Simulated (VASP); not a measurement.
## SrTe: single point with PBE

SrTe:

```
Sr Te
1.0
    -0.06035    3.29241    3.29241
     3.29241   -0.06035    3.29241
     3.29241    3.29241   -0.06035
Sr Te
1 1
Direct
  0.00000 0.00000 0.00000
  0.50000 0.50000 0.50000
```

The cell was built by a generator and needn't be a form met in nature.

The cell isn't the ideal one: shear_111 strain -2.7%.

| Property | Result |
| --- | --- |
| Program | VASP 6.6.1 |
| Task | single point |
| Functional | PBE |
| Potentials or basis | VASP PAW PBE potentials, release 64 (Sr_sv, Te) |
| Cutoff | 520 eV |
| k mesh | 6 × 6 × 6 |
| Occupations | fermi-dirac, width 0.02 eV |
| Spin | no spin polarisation |
| Dipole correction | no |
| Further INCAR settings | ALGO = Fast; EDIFF = 1e-06; NBANDS = 15 |

The pressure is 1.2 GPa and the band gap on the k mesh is 1.59 eV, indirect (least direct gap 2.36 eV).

Stress tensor (GPa, compression positive):
```
1.25 0.26 0.26
0.26 1.25 0.26
0.26 0.26 1.25
```

Levels at points of the mesh, in eV from the valence-band top:
| k point | band 5 | band 6 | band 7 | band 8 | band 9 | band 10 | band 11 | band 12 |
| --- | --- | --- | --- | --- | --- | --- | --- | --- |
| (0.00, 0.00, 0.00) | -10.09 | -0.13 | -0.13 | 0.00 | 2.77 | 3.11 | 3.11 | 3.34 |
| (0.50, 0.00, 0.00) | -9.44 | -2.96 | -1.24 | -1.12 | 3.82 | 5.01 | 5.15 | 5.40 |
| (0.50, 0.50, 0.00) | -9.63 | -2.08 | -0.89 | -0.77 | 1.59 | 3.84 | 4.74 | 6.05 |
| (0.50, 0.50, 0.50) | -9.41 | -2.92 | -1.30 | -1.30 | 3.72 | 5.12 | 5.33 | 5.33 |

Wall time 26 s on 1 thread of Intel(R) Xeon(R) Platinum 8488C (Sapphire Rapids) (shared host), peak memory 0.22 GiB.

Caveat: spin-orbit coupling is left out, which moves the levels of the heavy elements. A k mesh can miss the band edges.
